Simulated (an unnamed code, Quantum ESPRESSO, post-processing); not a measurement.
# Gate doping of blue phosphorene, 2 layers, AB stacking, part 6 of 8

Wanted: induced charge and band edges of blue phosphorene, 2 layers, AB stacking beside a charged plate.

Quantum ESPRESSO 7.5; plane-wave DFT, LDA, GBRV ultrasoft pseudopotentials; geometry by the unnamed code with PAW datasets.

So far. Step 14 (Bands along a path: charge -0.0559 e against a gate): Along this path the valence top lies between K and Γ and the conduction bottom between Γ and M.

**18. Electrostatic potential**

Contents of g3.pot.in:

```
&inputpp
  prefix = 'g3'
  outdir = './out'
  filplot = 'g3.pot.dat'
  plot_num = 11
/
```

Launch:

```sh
OMP_NUM_THREADS=1 mpirun -n 4 pp.x -in g3.pot.in > g3.pot.out
```

Each curve counts from the Fermi level of its own run.

The potential energy (2.0×10¹³ electrons per cm²) oscillates, so the rows of the table below give means over windows of 2.32 Å about each position, cut where the curve ends. Its maxima inside the range that stand out by 2 % of the span (Å: eV): 5.3: 32.1, 11.6: -9.98, 13.9: 4.03, 16.2: -9.88. Its minima: 11.0: -15.2, 12.2: -15.1, 15.6: -15.0, 16.8: -15.1.

The runs together. Table of potential energy by z; means over each step:

```
z (Å)  2.0×10¹³ electrons per cm² (eV)  6.1×10¹³ electrons per cm² (eV)  1.22×10¹⁴ electrons per cm² (eV)
 1.16                             4.89                             4.90                              4.91
 3.48                             13.1                             13.1                              13.1
 5.80                             31.2                             29.7                              27.6
 8.12                             12.3                             11.0                              9.32
10.44                            -5.16                            -5.35                             -5.51
12.76                            -5.16                            -5.24                             -5.28
15.08                            -5.46                            -5.45                             -5.44
17.40                            -4.62                            -4.60                             -4.58
19.72                             4.83                             4.84                              4.86
22.04                             4.89                             4.90                              4.91
24.36                             4.89                             4.90                              4.91
26.68                             4.89                             4.90                              4.91
```

**19. Band structure: charge -0.1118 e against a gate**

Contents of g3.bands.in:

```
&control
  prefix = 'g3.bands'
  outdir = './out'
  pseudo_dir = './pseudo'
  calculation = 'bands'
  tefield = .true.
  dipfield = .true.
  gate = .true.
/
&system
  ibrav = 0
  nat = 4
  ntyp = 1
  ecutwfc = 40
  ecutrho = 200
  occupations = 'smearing'
  smearing = 'fd'
  degauss = 0.004
  edir = 3
  emaxpos = 0.196783
  eopreg = 0.01
  eamp = 0.0
  zgate = 0.208783
  block = .true.
  block_1 = 0.136789
  block_2 = 0.280778
  block_height = 2.0
  tot_charge = -0.1118
  nbnd = 16
/
&electrons
  conv_thr = 1e-07
  mixing_beta = 0.4
  electron_maxstep = 120
  mixing_mode = 'local-TF'
/
ATOMIC_SPECIES
  P   30.9738  p_lda_v1.5.uspp.F.UPF
CELL_PARAMETERS angstrom
  3.25734641198317 0.00000000000000 -0.00000000000000
  -1.62867320599159 2.82094474170352 0.00000000000000
  -0.00000000000000 0.00000000000000 27.78000000000000
ATOMIC_POSITIONS crystal
  P   0.666666666667 0.333333333333 0.395300604850
  P   0.333333333333 0.666666666667 0.440039868693
  P   -0.000000000000 -0.000000000000 0.559960130806
  P   0.666666666667 0.333333333333 0.604699395651
K_POINTS crystal_b
4
  0.0000000000 0.0000000000 0.0000000000 14
  0.5000000000 0.0000000000 0.0000000000 14
  0.3333333333 0.3333333333 0.0000000000 14
  0.0000000000 0.0000000000 0.0000000000 1
```

Launch:

```sh
cp -r out/g3.save out/g3.bands.save
cp out/g3.xml out/g3.bands.xml
OMP_NUM_THREADS=1 mpirun -n 4 pw.x -nk 4 -in g3.bands.in > g3.bands.out
```

Log:

```text
[banner, memory and clock lines left out]
Program PWSCF v.7.5 starts
[citation notice left out]

[...]
Message from routine setup:
[...]
bravais-lattice index     =            0
     lattice parameter (alat)  =       6.1555  a.u.
     unit-cell volume          =    1722.6116 (a.u.)^3
     number of atoms/cell      =            4
     number of atomic types    =            1
     number of electrons       =        20.11
     number of Kohn-Sham states=           16
     kinetic-energy cutoff     =      40.0000  Ry
     charge density cutoff     =     200.0000  Ry
     Exchange-correlation=  SLA  PZ   NOGX NOGC
                           (   1   1   0   0   0   0   0)

[...]
PseudoPot. # 1 for P  read from file:
     ./pseudo/p_lda_v1.5.uspp.F.UPF
     Pseudo is Ultrasoft + core correction, Zval =  5.0
     Generated by new atomic code, or converted to UPF format
     Using radial grid of  903 points,  6 beta functions with:
                l(1) =   0
                l(2) =   0
                l(3) =   1
                l(4) =   1
                l(5) =   2
                l(6) =   2
     Q(r) pseudized with  8 coefficients,  rinner =    1.300   1.300   1.300
                                                       1.300   1.300

     atomic species   valence    mass     pseudopotential
     P                 5.00    30.97380     P ( 1.00)

      6 Sym. Ops. (no inversion) found ( 6 have fractional translation)

                                    s                        frac. trans.

      isym =  1     identity

 cryst.   s( 1) = (     1          0          0      )
                  (     0          1          0      )
                  (     0          0          1      )

 cart.    s( 1) = (  1.0000000 -0.0000000  0.0000000 )
                  (  0.0000000  1.0000000  0.0000000 )
                  (  0.0000000  0.0000000  1.0000000 )

      isym =  2     120 deg rotation - cryst. axis [0,0,1]

 cryst.   s( 2) = (     0          1          0      )
                  (    -1         -1          0      )
                  (     0          0          1      )

 cart.    s( 2) = ( -0.5000000 -0.8660254  0.0000000 )
                  (  0.8660254 -0.5000000  0.0000000 )
                  (  0.0000000  0.0000000  1.0000000 )

      isym =  3     120 deg rotation - cryst. axis [0,0,-1]

 cryst.   s( 3) = (    -1         -1          0      )
                  (     1          0          0      )
                  (     0          0          1      )

 cart.    s( 3) = ( -0.5000000  0.8660254  0.0000000 )
                  ( -0.8660254 -0.5000000  0.0000000 )
                  (  0.0000000  0.0000000  1.0000000 )

      isym =  4     inv. 180 deg rotation - cart. axis [1,0,0]

 cryst.   s( 4) = (    -1          0          0      )
                  (     1          1          0      )
                  (     0          0          1      )

 cart.    s( 4) = ( -1.0000000 -0.0000000  0.0000000 )
                  (  0.0000000  1.0000000  0.0000000 )
                  (  0.0000000  0.0000000  1.0000000 )

      isym =  5     inv. 180 deg rotation - cryst. axis [0,1,0]

 cryst.   s( 5) = (     1          1          0      )
                  (     0         -1          0      )
                  (     0          0          1      )

 cart.    s( 5) = (  0.5000000  0.8660254  0.0000000 )
                  (  0.8660254 -0.5000000  0.0000000 )
                  (  0.0000000  0.0000000  1.0000000 )

      isym =  6     inv. 180 deg rotation - cryst. axis [1,1,0]

 cryst.   s( 6) = (     0         -1          0      )
                  (    -1          0          0      )
                  (     0          0          1      )

 cart.    s( 6) = (  0.5000000 -0.8660254  0.0000000 )
                  ( -0.8660254 -0.5000000  0.0000000 )
                  (  0.0000000  0.0000000  1.0000000 )

[...]
number of k points=    43  Fermi-Dirac smearing, width (Ry)=  0.0040
[...]
Dense  grid:    82119 G-vectors     FFT dimensions: (  27,  27, 240)

     Smooth grid:    59071 G-vectors     FFT dimensions: (  27,  27, 216)

     Adding charged plate to compensate the charge of the system - add_gatefield
     see PRB 89, 245406 (2014), works only for 2D systems perpendicular to z
                                i.e. 3rd lattice vector is (0,0,c)

        prefactor of the potential in [Ha a.u.]:    -0.021407
               position of the gate within cell:     0.20878
         ion-gate + gate-gate contribution to the total energy:    -8.909613
                         gate-gate contribution:     0.020941

        Adding potential to prevent charge spilling into region of the gate
        Potential is linearly increased and decreased within the first/last eopreg of block_size
        block_size =  0.14399 in units of unit cell length
        block_height =  2.00000 in Ry

     The potential is recalculated from file :
     ./out/g3.bands.save/charge-density

     negative rho (up, down):  3.436E-04 0.000E+00

     Adding external electric field

     Computed dipole along edir(3) :
        Elec. dipole         -1.5604 Ry au,         -3.9661 Debye
        Ion. dipole          -1.5666 Ry au,         -3.9819 Debye
        Dipole               -0.8526 Ry au,         -2.1672 Debye
        Dipole field         -0.0062 Ry au,

        Potential amp.        0.6465 Ry
        Total length         51.9716 bohr

     Starting wfcs are   16 randomized atomic wfcs

     Band Structure Calculation
     Davidson diagonalization with overlap

     Computing kpt #:     1  of    11 on this pool

     Computing kpt #:     2  of    11 on this pool

     Computing kpt #:     3  of    11 on this pool

     Computing kpt #:     4  of    11 on this pool

     Computing kpt #:     5  of    11 on this pool

     Computing kpt #:     6  of    11 on this pool

     Computing kpt #:     7  of    11 on this pool

     Computing kpt #:     8  of    11 on this pool

     Computing kpt #:     9  of    11 on this pool

     Computing kpt #:    10  of    11 on this pool

     Computing kpt #:    11  of    11 on this pool

     ethr =  4.97E-10,  avg # of iterations = 72.7

     End of band structure calculation

          k = 0.0000 0.0000 0.0000 (  7389 PWs)   bands (ev):

   -16.4031 -16.1094  -9.0270  -8.2366  -3.4163  -2.2474  -2.2474  -1.9646
    -1.9646  -1.7866   1.6361   1.7284   1.7284   1.9533   2.0402   2.0402

          k = 0.0357 0.0206 0.0000 (  7391 PWs)   bands (ev):

   -16.3822 -16.0885  -9.0107  -8.2222  -3.4016  -2.4491  -2.2987  -2.1638
    -2.0157  -1.7697   1.6474   1.7926   1.8401   1.9637   2.1052   2.1600

[...]
```

This step gave:

```
valence top, on the run's zero       : -1.563 eV
conduction bottom, on the run's zero : -0.5371 eV
gap by band count                    : 1.026 eV
```

Band numbers count within the set of bands kept for display. Electronic bands along the path, in eV, zero at the Fermi level; # counts the bands kept:

```
  point     #4     #5     #6     #7    #8    #9   #10   #11
      Γ  -1.80  -1.52  -1.52  -1.34  2.08  2.17  2.17  2.40
halfway  -3.17  -2.89  -2.36  -1.20  0.44  0.78  2.93  3.51
      M  -4.00  -3.71  -3.46  -2.70  0.14  0.50  1.07  2.31
halfway  -4.42  -4.08  -3.31  -2.67  0.73  1.65  2.33  2.56
      K  -3.69  -3.59  -3.30  -3.19  0.18  0.55  3.00  3.43
halfway  -4.50  -4.22  -2.23  -1.20  1.48  2.12  2.41  2.77
      Γ  -1.80  -1.52  -1.52  -1.34  2.08  2.17  2.17  2.40
```

An edge by band count lies at the Fermi level or within reach of the smearing, so that band is partly filled.

Along this path the valence top lies between K and Γ and the conduction bottom between Γ and M.

**20. Induced charge**

The planar mean oscillates, so the rows of the table below give means over windows of 1 Å about each position, cut where the curve ends. Its maxima inside the range that stand out by 2 % of the span (Å: e/Å³): 9.8: 0.00727, 11.3: 0.00252, 14.5: 8.0e-4, 16.0: 4.8e-4. Its minima: 10.8: 8.5e-4, 13.0: -0.00137, 15.3: 7.1e-5.

Table of planar mean by z; means over each step:

```
z (Å)  planar mean (e/Å³)
    5             -1.8e-7
    6             -2.5e-6
    7             -2.2e-5
    8              6.1e-4
    9             0.00404
   10             0.00575
   11             0.00174
   12              2.9e-4
   13            -0.00110
   14              2.4e-4
   15              3.6e-4
   16              3.3e-4
   17             -3.5e-5
   18             -2.7e-5
   19             -1.3e-5
   20             -3.9e-6
   21             -6.5e-7
```

The running integral, electrons below z by z:

```
z (Å)  running integral, electrons below z (e/Å²)
    6                                     -8.4e-7
    7                                     -1.1e-5
    8                                      8.2e-5
    9                                     0.00221
   10                                     0.00853
   11                                      0.0111
   12                                      0.0127
   13                                      0.0118
   14                                      0.0113
   15                                      0.0119
   16                                      0.0121
   17                                      0.0122
   18                                      0.0122
   19                                      0.0122
   20                                      0.0122
   21                                      0.0122
   22                                      0.0122
   23                                      0.0122
   24                                      0.0122
   25                                      0.0122
   26                                      0.0122
   27                                      0.0122
```

**21. Projected density of states**

Projections on atomic orbitals tell which layers and orbitals hold the states near the zero of energy.

Contents of pdos.in:

```
&projwfc
  prefix = 'g3'
  outdir = './out'
  filpdos = 'pdos'
  Emin = -3.446
  Emax = 2.554
  DeltaE = 0.04
  ngauss = 0
  degauss = 0.005
/
```

Launch:

```sh
OMP_NUM_THREADS=1 mpirun -n 4 projwfc.x -in pdos.in > pdos.out
```

Log:

```text
[banner, memory and clock lines left out]
Program PROJWFC v.7.5 starts

          URL

     ./out/g3.save/

     IMPORTANT: XC functional enforced from input :
     Exchange-correlation= PZ
                           (   1   1   0   0   0   0   0)
     Any further DFT definition will be discarded
     Please, verify this is what you really want

     Adding charged plate to compensate the charge of the system - add_gatefield
     see PRB 89, 245406 (2014), works only for 2D systems perpendicular to z
                                i.e. 3rd lattice vector is (0,0,c)

        prefactor of the potential in [Ha a.u.]:    -0.021407
               position of the gate within cell:     0.20878
         ion-gate + gate-gate contribution to the total energy:    -8.909613
                         gate-gate contribution:     0.020941

        Adding potential to prevent charge spilling into region of the gate
        Potential is linearly increased and decreased within the first/last eopreg of block_size
        block_size =  0.14399 in units of unit cell length
        block_height =  2.00000 in Ry

     negative rho (up, down):  3.436E-04 0.000E+00

     Adding external electric field

     Computed dipole along edir(3) :
        Dipole               -0.8526 Ry au,         -2.1672 Debye
        Dipole field         -0.0062 Ry au,

        Potential amp.        0.6465 Ry
        Total length         51.9716 bohr

     Gaussian broadening (read from input): ngauss,degauss=   0    0.005000

     Calling projwave ....
     one sub-group per band group will be used

     linear algebra parallelized on   4 procs

  Problem Sizes
  natomwfc =           16
  nx       =            8
  nbnd     =           16
  nkstot   =           19
  npwx     =         1940
  nkb      =           72

     Atomic states used for projection
     (read from pseudopotential files):

     state #   1: atom   1 (P  ), wfc  1 (l=0 m= 1)
     state #   2: atom   1 (P  ), wfc  2 (l=1 m= 1)
     state #   3: atom   1 (P  ), wfc  2 (l=1 m= 2)
     state #   4: atom   1 (P  ), wfc  2 (l=1 m= 3)
     state #   5: atom   2 (P  ), wfc  1 (l=0 m= 1)
     state #   6: atom   2 (P  ), wfc  2 (l=1 m= 1)
     state #   7: atom   2 (P  ), wfc  2 (l=1 m= 2)
     state #   8: atom   2 (P  ), wfc  2 (l=1 m= 3)
     state #   9: atom   3 (P  ), wfc  1 (l=0 m= 1)
     state #  10: atom   3 (P  ), wfc  2 (l=1 m= 1)
     state #  11: atom   3 (P  ), wfc  2 (l=1 m= 2)
     state #  12: atom   3 (P  ), wfc  2 (l=1 m= 3)
     state #  13: atom   4 (P  ), wfc  1 (l=0 m= 1)
     state #  14: atom   4 (P  ), wfc  2 (l=1 m= 1)
     state #  15: atom   4 (P  ), wfc  2 (l=1 m= 2)
     state #  16: atom   4 (P  ), wfc  2 (l=1 m= 3)

[... projections of each state ...]
Lowdin Charges:

     Atom #   1: total charge =   5.0165, s =  1.6847,
     Atom #   1: total charge =   5.0165, p =  3.3318, pz=  1.3341, px=  0.9989, py=  0.9989,
     Atom #   2: total charge =   4.9125, s =  1.7117,
     Atom #   2: total charge =   4.9125, p =  3.2007, pz=  1.2569, px=  0.9719, py=  0.9719,
     Atom #   3: total charge =   4.9353, s =  1.6985,
     Atom #   3: total charge =   4.9353, p =  3.2368, pz=  1.2730, px=  0.9819, py=  0.9819,
     Atom #   4: total charge =   4.9185, s =  1.6988,
     Atom #   4: total charge =   4.9185, p =  3.2196, pz=  1.2737, px=  0.9730, py=  0.9730,
     Spilling Parameter:   0.0164
```

Read from the output:

```
spilling of the projection : 0.0164
```

The density of states has structure finer than the step of the table below, so its rows give means over 0.1 eV, whole bins alone (the curve runs from -3 to 2.4 eV). Peaks (eV: height): -2.68: 4.53, -2.24: 5.38, 0.40: 3.38, 1.16: 5.45, 1.32: 3.33, 1.68: 3.5, 1.88: 4.27.

Gaussian width 0.005 Ry; cut where the computed bands begin to run out. The density of states by energy, zero at the Fermi level; means over each step:

```
energy (eV)  density of states (states/eV a cell)
       -2.9                                  1.76
       -2.8                                  2.16
       -2.7                                  3.86
       -2.6                                  4.25
       -2.5                                  3.41
       -2.4                                  3.15
       -2.3                                  4.51
       -2.2                                  3.66
       -2.1                                  1.36
       -2.0                                 0.636
       -1.9                                  1.07
       -1.8                                  1.30
       -1.7                                 0.809
       -1.6                                  1.65
       -1.5                                 0.630
       -1.4                                 0.650
       -1.3                                  2.07
       -1.2                                  2.97
       -1.1                                  1.80
       -1.0                                 0.175
       -0.9                                8.2e-4
       -0.8                                     0
       -0.7                                     0
       -0.6                                     0
       -0.5                                     0
       -0.4                                     0
       -0.3                                3.9e-5
       -0.2                                0.0302
       -0.1                                 0.605
        0.0                                 0.949
        0.1                                 0.429
        0.2                                 0.328
        0.3                                 0.600
        0.4                                  2.84
        0.5                                  2.37
        0.6                                  1.63
        0.7                                  2.95
        0.8                                  2.29
        0.9                                  1.78
        1.0                                  1.66
        1.1                                  3.75
        1.2                                  3.97
        1.3                                  2.98
        1.4                                  1.94
        1.5                                  1.45
        1.6                                  1.61
        1.7                                  2.87
        1.8                                  2.35
        1.9                                  3.45
        2.0                                  2.10
        2.1                                  3.07
        2.2                                  2.63
        2.3                                  2.28
```

Projected DOS an atom over height of the atomic layer and energy from the Fermi level. Columns are the atomic layers from the bottom up.

Ten even steps from '0' (0.00 states/eV) to '9' (1.14 states/eV), each cell a mean:
```
4444
5445
5644
1155
5544
5655
5533
4433
4411
2200
0000
0000
0000
0000
2366
0122
1144
1122
5556
7678
9967
4423
```
Columns: height of the atomic layer (Å) from 11.0 to 16.8 (not evenly spaced); rows upwards: energy from the Fermi level (eV) from -3 to 2.4.

The atomic orbitals miss 1.6 % of the occupied states; for empty states the projections can miss much more.

On so few k points the sharp peaks and dips of the DOS are largely sampling.

[end of part 6 of 8]

[Logs are printed without paths, hosts, clocks, repeated set-up lines and the standing remarks that a program may print on its own settings, such as how far it seeks lower states.]

[Hosts, paths, dates, database ids (printed as entryN), source tags and the programs' standing remarks are cut or masked in the printed files.]

[Maps of the electrostatic potential energy from the unnamed code leave out the sawtooth potential of an applied field or a dipole correction, so their vacuum need not be flat; planar profiles and work functions include it.]
